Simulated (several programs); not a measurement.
**Many methods on one cell: AgBr (rocksalt)**

Measured values to be reproduced:
- volume: 24.07 Å³ an atom (from the lattice constants; cubic cell edge; 299.15 K; a printed reference work on crystallographic lattice constants of selected inorganic compounds)

Rocksalt AgBr, relaxed with r2SCAN in the unnamed code, was computed with several methods. The symmetry is Fm-3m (No. 225, cubic); conventional cell a = 5.785 Å, 24.21 Å³ an atom. Ag is surrounded by 6 Br at 2.89 Å; Br is surrounded by 6 Ag at 2.89 Å. No spin polarisation and no zero-point or thermal motion.

```yaml
crystal:
  lattice:
    - [0.00000, 2.89273, 2.89273]
    - [2.89273, 0.00000, 2.89273]
    - [2.89273, 2.89273, 0.00000]
  atoms:
    - { symbol: Ag, position: [0.00000, 0.00000, 0.00000] }
    - { symbol: Br, position: [0.50000, 0.50000, 0.50000] }
```

Gaps and times are for a single point on this cell; volume and bulk modulus come from each method's own relaxation or energy curve at fixed shape. Times are rough, from shared hosts (AMD EPYC 9R45; Arm Neoverse V2). PM7 (MOPAC), GFN1-xTB (tblite), GFN2-xTB (tblite) treat a cluster of cells at its zone centre, which samples few k points: where these miss a band edge, the gap comes out too large for that reason alone. Gaps from k meshes are read at a limited set of points (mesh, symmetry points, PBE's band edges), so each method's own least gap may be somewhat smaller. xTB and the PM methods were fitted mostly to molecules, and can miss a solid's gap by electronvolts. Minimal bases can be far off for gaps. Times of the plane-wave ladder aren't listed, since it ran on unlike processors and cards. GLLB-SC's gap includes the derivative discontinuity. d marks a direct gap, i an indirect one (no mark: not told apart), a dash a value that wasn't computed or didn't pass its checks.

```
                              method              kind  gap (eV)  own volume (Å³/atom)  bulk modulus (GPa)  atoms computed  processor time
                              PBEsol         semilocal         –                 22.84                   –               2               –
light PBE (260 eV and a coarse mesh)  light plane-wave    0.78 i                     –                   –               2          0.64 s
                                 LDA         semilocal    0.38 i                 21.77                   –               2               –
                                 PBE         semilocal    0.68 i                 24.90                  39               2               –
                   GFN1-xTB (tblite)     tight binding      1.78                 25.23                  56         cluster               –
                              r2SCAN         semilocal    1.29 i                 24.21                  45               2               –
                             PBE+SOC         semilocal    0.59 i                     –                   –               2               –
                   GFN2-xTB (tblite)     tight binding      3.71                 24.09                  47         cluster               –
                      PBE/SZV (CP2K)       small basis    0.54 i                     –                   –               2               –
              PBE/single zeta (GPAW)       small basis    0.38 i                     –                   –               2               –
                      GLLB-SC (GPAW)   model potential      1.84                     –                   –               2               –
                     PBE/DZVP (CP2K)       small basis    0.69 i                 25.44                  37               2               –
                            DDH-PBE0            hybrid    1.99 i                     –                   –               2               –
                        Hartree-Fock    exact exchange    9.52 i                     –                   –               2               –
                             r2SCAN0            hybrid    3.11 i                     –                   –               2               –
                           HSE06+SOC            hybrid    1.93 i                     –                   –               2               –
                         PM7 (MOPAC)    semi-empirical      2.37                     –                   –         cluster               –
                                PBE0            hybrid    2.69 i                     –                   –               2               –
                               HSE06            hybrid    2.03 i                 24.78                   –               2               –
```

Against HSE06 (2.03 eV) and with closed or daggered gaps left aside, the nearest gap at the points sampled is that of DDH-PBE0 (-0.04 eV) and the farthest that of Hartree-Fock (+7.49 eV). HSE06 is only a yardstick of convenience, and nearness to it can be luck.

Volumes against r2SCAN's: PBEsol -5.7 %, LDA -10.1 %, PBE +2.9 %, GFN1-xTB (tblite) +4.2 %, GFN2-xTB (tblite) -0.5 %, PBE/DZVP (CP2K) +5.1 %, HSE06 +2.4 %.

Comparison with experiment:
- Volume, measured 24.07 Å³ an atom: PBEsol -5.1 %, LDA -9.6 %, PBE +3.4 %, GFN1-xTB (tblite) +4.8 %, r2SCAN +0.6 %, GFN2-xTB (tblite) +0.1 %, PBE/DZVP (CP2K) +5.7 %, HSE06 +2.9 %.
The calculations are for a static lattice; samples hold vibrations, temperature and, in optical gaps, excitons. A measured value is shown where most reports agree with it, and only for the quantities listed.

Only the rows marked +SOC include spin-orbit coupling.
